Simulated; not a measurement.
# Relaxing an invented SiGe7 structure

Method: DFT PBE, scalar-relativistic, plane waves, PAW. Cutoff 420 eV, Gaussian smearing, Γ-centred meshes. Cell and atoms relax first on a coarse mesh, the cell is then made exact in the group found at 0.06 to 0.08 Å, and last on a converged mesh; the steps can't lower the symmetry of their start. No spin polarisation.

This trial cell of SiGe7 was written down by chemical analogy (P-43m, No. 215). Its size is a guess.

Space group P-43m (No. 215). a = 5.630 Å, b = 5.630 Å, c = 5.630 Å, α = 90.00°, β = 90.00°, γ = 90.00°
```tsv
atom	site	symmetry	x	y	z
Si	1a	-43m	0.0000	0.0000	0.0000
Ge	4e	.3m	0.7500	0.7500	0.2500
Ge	3c	-42.m	0.5000	0.5000	0.0000
```

The zero of energy is the elements' standard structures at the same level; no fitted shifts are applied.

Question: What does it relax into?

Answer: The symmetry stays P-43m (No. 215). The volume per atom grows by 4.8 %, from 22.3 to 23.4 Å³. The shortest distance goes from 2.44 Å (Si–Ge and Ge–Ge) to 2.44 Å (Si–Ge). Conventional cell: a = 5.718 Å. Around Si lie 4 Ge at 2.44 Å; around Ge on a site of symmetry 3m lie 1 Si at 2.44 Å and 3 Ge at 2.49 Å; Ge on a site of symmetry -42m is surrounded by 4 Ge at 2.49 Å.

Space group P-43m (No. 215). a = 5.718 Å, b = 5.718 Å, c = 5.718 Å, α = 90.00°, β = 90.00°, γ = 90.00°
```json
{"atom": "Si", "site": "1a", "symmetry": "-43m", "x": "0.0000", "y": "0.0000", "z": "0.0000"}
{"atom": "Ge", "site": "4e", "symmetry": ".3m", "x": "0.7533", "y": "0.7533", "z": "0.2467"}
{"atom": "Ge", "site": "3c", "symmetry": "-42.m", "x": "0.5000", "y": "0.5000", "z": "0.0000"}
```

Question: How does it come out in energy, and is it a metal?

Answer:

| Quantity | Value |
| --- | --- |
| Formation energy | +0.01 eV/atom |
| Gap on the 6×6×6 mesh of the 8-atom cell | 0 eV (the bands meet within 0.015 eV) |

The formation energy is too near zero to say whether this cell lies below the elements.

The last run used Gaussian smearing of 0.01 eV. The zero gap may come from the functional, which often closes small gaps. A later test with randomly moved atoms came back to the same energy, though modes that don't fit the test's cell weren't probed.

Of two of the runs behind this (PBE cell relaxation; inputs of 8 atoms), the shorter needed 13 s of wall time and the longer 73 s, on one thread of Intel Xeon Platinum 8259CL (Skylake/Cascade Lake). Launch command: `dft run input.yaml --threads 1 --pin off --max-ram 2560MiB --backend cpu --events-out ev --progress --plain --runs-dir out`. The hosts were shared, and the program was a development build.
